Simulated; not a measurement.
# Structure optimisation: iridium, bcc

Method: DFT, r2SCAN, plane waves (500 eV) with PAW, scalar-relativistic. (PAW data from PBE, frozen cores regenerated.)

k-point mesh 14×14×14, Fermi-Dirac smearing 0.1 eV, no spin polarisation. Cell and atoms relax.

Starting structure:

```
CELL_PARAMETERS angstrom
-1.52367 1.52367 1.52367
1.52367 -1.52367 1.52367
1.52367 1.52367 -1.52367
ATOMIC_POSITIONS crystal
Ir 0.00000 0.00000 0.00000
```

Problem. The pressure at the start is 14.7 GPa. By how much does the volume change?

Solution. From 14.15 to 14.73 Å³ per atom, 4.1 %. The final cell has a = 3.088 Å.

Problem. How much energy does the relaxation gain?

Solution. 25.4 meV per atom.

Run time: the r2SCAN relaxation behind this needed 22 s of wall time on one thread of Intel Xeon Platinum 8259CL (Skylake/Cascade Lake). The host was shared, and the program was a development build.
